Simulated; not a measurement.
The system is CrN.

```
Cr N
1.0
     2.60648    2.60648    0.00000
    -2.60648    2.60648    0.00000
     0.00000    0.00000    2.60648
Cr N
2 2
Direct
  0.00000 0.00000 0.00000
  0.50000 0.50000 0.00000
  0.50000 0.00000 0.50000
  0.00000 0.50000 0.50000
```

The cell comes from a database or a generator and needn't be the stable form of this composition.

The cell isn't the ideal one: another cell of the same crystal, with 4 atoms.

Base run:

```yaml
Program: an electronic-structure code
Functional: r2SCAN
Potentials_or_basis: built-in PAW
Cutoff: "500 eV (not typed: the program's choice for these potentials)"
k_mesh: 5 × 5 × 7
Occupations: gaussian, width 0.05 eV
Spin: collinear spin, antiferromagnetic start
Starting_moments: "[3.0, -3.0, 0.0, 0.0] μB"
Hubbard_terms: Cr d U = 3 eV
```

Its results: band gap on the k mesh none (metal or under the smearing width); pressure 9.4 GPa; net moment 0.00 μB per cell; site moments Cr +3.03, -3.03; N -0.00 μB.

Q: The run is repeated on the same cell with these changes: hubbard terms from Cr d U = 3 eV to Cr d U = 6 eV. What comes out?

A: Band gap on the k mesh none (metal or under the smearing width); pressure 25.3 GPa; net moment 0.00 μB per cell; site moments Cr +3.26, -3.26; N +0.00 μB.

Caveats: the magnetic or orbital state may not be the lowest; the PAW data sets come from PBE, with cores solved anew for the run's functional, which leaves a small shift of forces and pressure.

Cost: of two timed runs behind this (r2SCAN+U single point; inputs of 4 atoms), the shorter needed 44 s of wall time and the longer 85 s, on 2 threads of Intel Xeon at 2.7 GHz. Launch command: `dft run input.yaml --threads 2 --pin off --max-ram 5632MiB --backend cpu --events-out ev --progress --plain --runs-dir out`. The hosts were shared, and the program was a development build.
